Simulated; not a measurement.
**Which arrangement of a defect in wurtzite CdSe is lowest?**

Calculated with an electronic-structure code (density functional theory, PAW, plane waves); no spin–orbit coupling unless a column names it. Supercell Cd48Se49, charge 0, a = 12.907 Å, b = 14.903 Å, c = 14.042 Å, α = 90.00°, β = 90.00°, γ = 90.00°, the single k point (¼, ¼, ¼) without its symmetry partners. All starts hold the same atoms, so total energies compare directly. Each was relaxed with PBEsol in a fixed cell; other functionals are single points on PBEsol atoms.

Starts (places in fractions of the cell):
- start 1: an added Se started as a split pair with a Se atom at (0.500, 0.583, 0.438)
- start 2: Se started in the widest void at (0.667, 0.500, 0.594)

Which start is likely to end lowest, and by about how much?

All starts ended in one structure, by their energies and neighbours.

```tsv
start	PBEsol energy above the lowest (eV)	HSE06 energy above the lowest (eV)	moment (μB; PBEsol, HSE06)	nearest atoms at the end (Å)
start 1	0.00	0.00	0 (no spin)	Se 2.41, Cd 2.59, Cd 2.67, Cd 3.15
start 2	0.00	0.02	0 (no spin)	Se 2.42, Cd 2.58, Cd 2.69, Cd 3.15
```

In start 2 an atom moved over 1.2 Å, so the end is another structure than the start's name says.

Nearest atoms count from the first placed atom, else from the first vacant site. Each end is a point of small forces, not tested as a minimum, and a lower structure may exist that no start reached.

Wall time of the runs with 97 atoms in the input: PBEsol relaxation (2 runs), 19 to 26 s each; HSE06 single point (2 runs), 3 to 3.1 min each. They ran on one NVIDIA GB200 GPU, with 8 threads of Arm Neoverse V2. This isn't a like-for-like benchmark. The hosts were shared with other jobs. The program was a development build.
